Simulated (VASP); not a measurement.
# InP in VASP: a PBEsol single point

What does VASP give for zincblende InP, strained and with displaced atoms, the cell held fixed? Runs: PBEsol.

Program: VASP 6.6.1. PAW datasets, plane waves. (Simulation; spin polarisation is off.)

## Step 1: Starting point

It is triclinic, P1 (No. 1); conventional cell a = 4.145 Å, b = 4.150 Å, c = 4.154 Å, α = 118.1°, β = 119.8°, γ = 90.1°, 26.01 Å³ an atom. Near In stand 4 P at 2.43–2.70 Å; near P stand 4 In at 2.43–2.70 Å.

Structure file:

```xyz
2
Lattice="-0.0775 2.9310 2.9373 2.9893 -0.0391 2.8989 2.9853 2.8886 -0.0351" Properties=species:S:1:pos:R:3 pbc="T T T"
In    2.9785    0.0381    2.9290
P     1.4616    1.4324    1.4134
```

## Step 2: PBEsol

File INCAR:

```
ENCUT = 520.000000
SIGMA = 0.020000
EDIFF = 1.00e-07
GGA = PS
PREC = Accurate
IBRION = -1
ISIF = 2
ISMEAR = -1
NBANDS = 16
NELM = 120
NSW = 0
LASPH = .TRUE.
LCHARG = .FALSE.
LWAVE = .FALSE.
LREAL = .FALSE.
```

File KPOINTS:

```
KPOINTS created by Atomic Simulation Environment
0
Gamma
6 6 6
0 0 0
```

File POSCAR:

```
In P
 1.0000000000000000
    -0.0775000000000000    2.9310000000000000    2.9373000000000000
     2.9893000000000001   -0.0391000000000000    2.8988999999999998
     2.9853000000000001    2.8885999999999998   -0.0351000000000000
 In  P
   1   1
Cartesian
  2.9784726699999999  0.0380850600000000  2.9290009499999998
  1.4616027300000001  1.4323943699999999  1.4134402500000001
```

The run uses the recommended PBE PAW datasets (18 valence electrons a neutral cell).

OSZICAR:

```text
N       E                     dE             d eps       ncg     rms          rms(c)
DAV:   1     0.110377698197E+03    0.11038E+03   -0.83978E+03  3624   0.124E+03
DAV:   2    -0.189786731488E+01   -0.11228E+03   -0.10719E+03  4048   0.299E+02
DAV:   3    -0.925084128097E+01   -0.73530E+01   -0.73185E+01  4616   0.748E+01
DAV:   4    -0.944633721563E+01   -0.19550E+00   -0.19544E+00  4752   0.132E+01
DAV:   5    -0.945498462968E+01   -0.86474E-02   -0.86473E-02  5216   0.234E+00    0.534E+00
DAV:   6    -0.907921023949E+01    0.37577E+00   -0.59777E-01  5768   0.134E+01    0.311E+00
DAV:   7    -0.904632825910E+01    0.32882E-01   -0.13972E-01  5080   0.327E+00    0.109E+00
DAV:   8    -0.904373753609E+01    0.25907E-02   -0.14293E-02  4376   0.136E+00    0.325E-01
DAV:   9    -0.904396981249E+01   -0.23228E-03   -0.12513E-03  4688   0.374E-01    0.148E-01
DAV:  10    -0.904402546834E+01   -0.55656E-04   -0.16905E-04  5520   0.147E-01    0.966E-02
DAV:  11    -0.904405520748E+01   -0.29739E-04   -0.38157E-05  4224   0.651E-02    0.217E-02
DAV:  12    -0.904405466383E+01    0.54365E-06   -0.52976E-06  4632   0.325E-02    0.992E-03
DAV:  13    -0.904405478046E+01   -0.11663E-06   -0.69710E-07  4512   0.493E-03    0.730E-03
DAV:  14    -0.904405482440E+01   -0.43935E-07   -0.98478E-08  4080   0.289E-03
   1 F= -.90440548E+01 E0= -.90440546E+01  d E =-.398991E-06
```

From OUTCAR:

```text
k-points           NKPTS =    112   k-points in BZ     NKDIM =    112   number of bands    NBANDS=     16

   NELECT =      18.0000    total number of electrons

   dimension x,y,z NGX =    32 NGY =   32 NGZ =   32
   dimension x,y,z NGXF=    64 NGYF=   64 NGZF=   64

  energy-cutoff  :      520.00
  volume of cell :       52.03
      direct lattice vectors                 reciprocal lattice vectors
    -0.077500000  2.931000000  2.937300000    -0.160921949  0.168353008  0.168210902
     2.989300000 -0.039100000  2.898900000     0.165057688 -0.168487375  0.172481009
     2.985300000  2.888600000 -0.035100000     0.165518240  0.173083666 -0.168345270

 k-points in reciprocal lattice and weights: KPOINTS created by Atomic Simulation Env
   0.00000000  0.00000000  0.00000000       0.005
   0.16666667  0.00000000  0.00000000       0.009
   0.33333333 -0.00000000  0.00000000       0.009
   0.50000000 -0.00000000  0.00000000       0.005
   0.00000000  0.16666667 -0.00000000       0.009
   0.16666667  0.16666667  0.00000000       0.009
   0.33333333  0.16666667  0.00000000       0.009
   0.50000000  0.16666667 -0.00000000       0.009
[... 104 more k-points ...]

 E-fermi :   5.0256

 k-point     1 :       0.0000    0.0000    0.0000
  band No.  band energies     occupation
      1      -9.4396      2.00000
      2      -9.3768      2.00000
      3      -9.3666      2.00000
      4      -9.2448      2.00000
      5      -9.2410      2.00000
      6      -6.5855      2.00000
      7       4.5009      2.00000
      8       4.8100      1.99996
      9       4.8375      1.99984
     10       5.2091      0.00021
     11       8.4634      0.00000
     12       8.7117      0.00000
     13       9.1752      0.00000
     14      12.9172      0.00000
     15      13.8672      0.00000
     16      14.3559      0.00000

 k-point     2 :       0.1667    0.0000    0.0000
  band No.  band energies     occupation
      1      -9.4439      2.00000
      2      -9.3809      2.00000
      3      -9.3672      2.00000
      4      -9.2443      2.00000
      5      -9.2393      2.00000
      6      -6.3106      2.00000
      7       2.6350      2.00000
      8       4.2470      2.00000
      9       4.6028      2.00000
     10       6.3402      0.00000
     11       8.9603      0.00000
     12       9.0337      0.00000
     13       9.5011      0.00000
     14      13.2019      0.00000
     15      13.5253      0.00000
     16      14.0365      0.00000

 k-point     3 :       0.3333   -0.0000    0.0000
  band No.  band energies     occupation
      1      -9.4762      2.00000
      2      -9.3792      2.00000
      3      -9.3574      2.00000
      4      -9.2398      2.00000
      5      -9.2326      2.00000
      6      -5.6209      2.00000
      7       0.4301      2.00000
      8       3.8290      2.00000
      9       4.2679      2.00000
     10       6.2061      0.00000
     11       9.3038      0.00000
     12       9.6950      0.00000
     13      10.7276      0.00000
     14      13.3399      0.00000
     15      13.8330      0.00000
     16      14.0190      0.00000

 k-point     4 :       0.5000   -0.0000    0.0000
  band No.  band energies     occupation
      1      -9.4967      2.00000
      2      -9.3746      2.00000
      3      -9.3540      2.00000
      4      -9.2357      2.00000
      5      -9.2274      2.00000
      6      -5.1409      2.00000
      7      -0.5895      2.00000
      8       3.6503      2.00000
      9       4.1285      2.00000
     10       6.0611      0.00000
     11       9.2714      0.00000
     12       9.6534      0.00000
     13      11.5522      0.00000
     14      13.8837      0.00000
     15      15.1048      0.00000
     16      15.2806      0.00000

 k-point     5 :       0.0000    0.1667   -0.0000
  band No.  band energies     occupation
      1      -9.4505      2.00000
      2      -9.3817      2.00000
      3      -9.3531      2.00000
      4      -9.2460      2.00000
      5      -9.2391      2.00000
      6      -6.2885      2.00000
      7       2.4937      2.00000
      8       4.2954      2.00000
      9       4.5976      2.00000
     10       6.3620      0.00000
     11       8.8456      0.00000
     12       9.0648      0.00000
     13       9.6355      0.00000
     14      13.0554      0.00000
     15      13.3611      0.00000
     16      14.0044      0.00000

[... the tables of k-points 6 to 112 left out ...]

  Total       -0.4742368     -0.1303541     -0.1175952      1.0302356      0.2868848      1.1348341
  in kB      -14.6039938     -4.0142189     -3.6213127     31.7258290      8.8345400     34.9469094
  external PRESSURE =      -7.4131751 kB  Pullay stress =       0.0000000 kB

 POSITION                                       TOTAL-FORCE (eV/Angst)
 -----------------------------------------------------------------------------------
      2.97847      0.03809      2.92900        -0.289766     -0.841699     -0.701472
      1.46160      1.43239      1.41344         0.289766      0.841699      0.701472
 -----------------------------------------------------------------------------------
    total drift:                               -0.000675      0.000202      0.000265

  FREE ENERGIE OF THE ION-ELECTRON SYSTEM (eV)
  ---------------------------------------------------
  free  energy   TOTEN  =        -9.0440548244 eV

  energy  without entropy=       -9.0440544254  energy(sigma->0) =       -9.04405462
```

Gap with PBEsol: 0.37 eV, direct (Γ) among the points of the k mesh. Pressure: -0.74 GPa, and the largest force is 1.133 eV/Å, on atom 1 (In).

## Step 3: Results

| level | gap (eV) | pressure (GPa) | largest force (eV/Å) |
| --- | --- | --- | --- |
| PBEsol | 0.37* | -0.74 | 1.133 |

A star marks a gap among the mesh's points alone.

**Reading.** Spin-orbit coupling is left out, though the cell holds In (Z = 49); in an element this heavy it can shift bands and gaps by tenths of an eV. Forces up to 1.13 eV/Å (PBEsol) show atoms off their equilibrium places at that level.
